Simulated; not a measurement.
Theory: DFT PBE, scalar-relativistic, plane waves, PAW. Cutoff 420 eV, Γ-centred meshes of about 0.25 Å⁻¹ or finer for metals and 0.3 Å⁻¹ for insulators (2π included), Gaussian smearing. No spin polarisation.

A search over trial structures of MoP2 gave this relaxed cell.

```cif
data_structure
_symmetry_space_group_name_H-M 'Cmc2_1'
_symmetry_Int_Tables_number 36
_cell_length_a 3.1617
_cell_length_b 11.2286
_cell_length_c 5.0051
_cell_angle_alpha 90.000
_cell_angle_beta 90.000
_cell_angle_gamma 90.000
_cell_volume 177.69
loop_
_atom_site_label
_atom_site_type_symbol
_atom_site_symmetry_multiplicity
_atom_site_Wyckoff_symbol
_atom_site_fract_x
_atom_site_fract_y
_atom_site_fract_z
_atom_site_occupancy
Mo1 Mo 4 a 0.00000 0.59348 0.99898 1
P1 P 4 a 0.00000 0.93058 0.11741 1
P2 P 4 a 0.00000 0.79805 0.80061 1
```

Question: Is it a true minimum?

Answer: As far as tested, yes. The phonons on a 2×2×1 q mesh of the computed 6-atom cell show no imaginary mode. (Phonon run: 10×10×6 k mesh, Gaussian smearing of 0.10 eV.) After random moves of the atoms it relaxes back. The optical modes at Γ run from 210 to 518 cm⁻¹. Mo has 7 P at 2.49–2.50 Å; P on its first site has 1 P at 2.17 Å and 4 Mo at 2.49 Å; P on its second site has 1 P at 2.17 Å and 3 Mo at 2.50 Å.

Phonons of metals hang on the k mesh and the smearing.

Wall times, where recorded: PBE cell relaxation (6 atoms), 2 min on one thread; PBE phonon run, 11 min on 3 threads. They ran on Intel Xeon at 2.7 GHz. The times give a sense of scale, and aren't a controlled comparison. The hosts were shared, so the times are rough. The program was a development build.
